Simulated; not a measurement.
Computed with DFT PBE, scalar-relativistic, plane waves, PAW. Settings: cutoff 420 eV, Γ-centred meshes spaced at most about 0.3 Å⁻¹, and about 0.25 Å⁻¹ or finer for metals (2π included), Gaussian smearing. Spin is collinear in cells that carry moments; the others ran without spin or lost their moments.

Temperature and zero-point effects are left out.

Two relaxed structures of H₄RuCl:

1. (no moments)

```
H Ru Cl
1.0
     2.75135    0.00000    0.00000
     0.00000    2.75135    0.00000
     0.00000    0.00000    8.94089
H Ru Cl
4 1 1
Cartesian
  1.3757 0.0000 5.5735
  0.0000 1.3757 3.3674
  1.3757 0.0000 3.3674
  0.0000 1.3757 5.5735
  1.3757 1.3757 4.4704
  0.0000 0.0000 0.0000
```

2. (parallel moments up to 1.0 μB)

```
H Ru Cl
1.0
     3.58181    0.00000    0.00000
     0.00000    3.58181    0.00000
     0.00000    0.00000    4.47371
H Ru Cl
4 1 1
Direct
  0.50000 0.00000 0.00000
  0.00000 0.50000 0.00000
  0.00000 0.00000 0.40638
  0.00000 0.00000 0.59362
  0.00000 0.00000 0.00000
  0.50000 0.50000 0.50000
```

Task: Which would you expect to be lower, and how large is the difference?

Result: Cell 1 is lower, by 0.45 eV/atom. Cell 1 has space group P4/mmm (No. 123), 11.3 Å³/atom and no gap on its mesh; cell 2 has space group P4/mmm (No. 123), 9.6 Å³/atom and no gap. Counting Cl or H atoms around Ru (for each partner element, those within 1.25 times its shortest distance or 1.15 times the sum of covalent radii, where it is the nearest in units of that sum or under 1.3), cell 1 has Ru 8 and cell 2 has Ru 6. Cell 2 holds H–H pairs (shortest 0.84 Å); in cell 1 the shortest H–H distance is 1.95 Å. Their magnetic states differ too. Even the lower one lies +0.21 eV/atom against the reference forms of the elements (uncorrected), so neither is stable at this level. In cell 1, H is surrounded by 2 Ru at 1.76 Å, 4 H at 1.95 Å and 1 H at 2.21 Å; around Ru lie 8 H at 1.76 Å; Cl is surrounded by 4 Cl at 2.75 Å. In cell 2, around H on a site of symmetry mmm lie 2 Ru at 1.79 Å, 8 H at 2.53–2.55 Å and 4 Cl at 2.87 Å; around Ru lie 6 H at 1.79–1.82 Å; around Cl lie 8 H at 2.57 Å and 8 H at 2.87 Å (long contacts); 1 more site not described. Both come from invented guesses. Shaken at random and relaxed again, cell 1 came back.

No dispersion correction is applied, so the spacing and binding between layers, chains or molecules are poorly described (P4/mmm at 11.3 Å³/atom), and this can change margins and order among such cells. With hydrogen, zero-point motion can shift such differences by 10 meV/atom or more. The magnetic state reached may not be the lowest. Cells without such a test can be saddle points. Some types were kept out of the candidates beforehand, so the set may lack a known form.
